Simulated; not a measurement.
Level of theory: DFT, PBE+U (U_eff = 6 eV on X's open shell), scalar-relativistic, collinear spin; plane waves to 420 eV with PAW datasets, 10×10×10 k-mesh, Gaussian smearing of 0.05 eV. The datasets are the program's generated set soft_2.

The calculation on XFe2As2, where X is one element, gave:

- Space group: I4/mmm (No. 139)
- Conventional cell: a = 3.962 Å, b = 3.962 Å, c = 11.306 Å, α = 90.00°, β = 90.00°, γ = 90.00°
- Volume: 17.75 Å³/atom
- Band gap: zero (metallic)
- Density of states at the Fermi level: 0.52 states/(eV·atom)
- Magnetic state: ferromagnetic
- Site spin moments: X 6.93; Fe -0.08 μB
- Spin moment of the cell: 6.91 μB
- Bader charges: X 1.26; Fe 0.13; As -0.76 e
- f electrons (orthogonalised atomic orbitals): X 6.98
- Bulk modulus (Birch–Murnaghan): 65 GPa
- Pressure derivative B0′: 1.8

Sites: X on 2a, Fe on 4d, As on 4e.

**Question.** Which element is X?
A. Tb
B. Eu
C. Pm
D. Sm

**Answer.** B. X is Eu, so the compound is EuFe2As2.

The Crystallography Open Database holds a cell of this formula and space group, from which this one stands far in volume, proportions or bonds. The database's entry of this formula in the relaxed cell's space group, I4/mmm, has axes of 3.906 × 3.906 × 12.125 Å and 18.50 Å³/atom (2008), the relaxed one 3.962 × 3.962 × 11.306 Å and 17.75.

The equation of state has an unusual shape (B0′ outside 2.8 to 7.5), so B0 is less sure. These numbers lack spin–orbit coupling. The run wasn't fully tested for a lower electronic state. Site moments are of spin, integrated over atomic spheres.

Timing: 8 of the runs behind this (inputs of 5 atoms) needed 77 s to 2.3 min of wall time each (median 1.7 min), on 4 threads of AMD EPYC 7R43 (Zen 3). Launch command: `dft run input.yaml --threads 4 --pin off --max-ram 7168MiB --backend cpu --events-out ev --progress --plain --runs-dir out`. The hosts were shared with other jobs. The program was a development build.
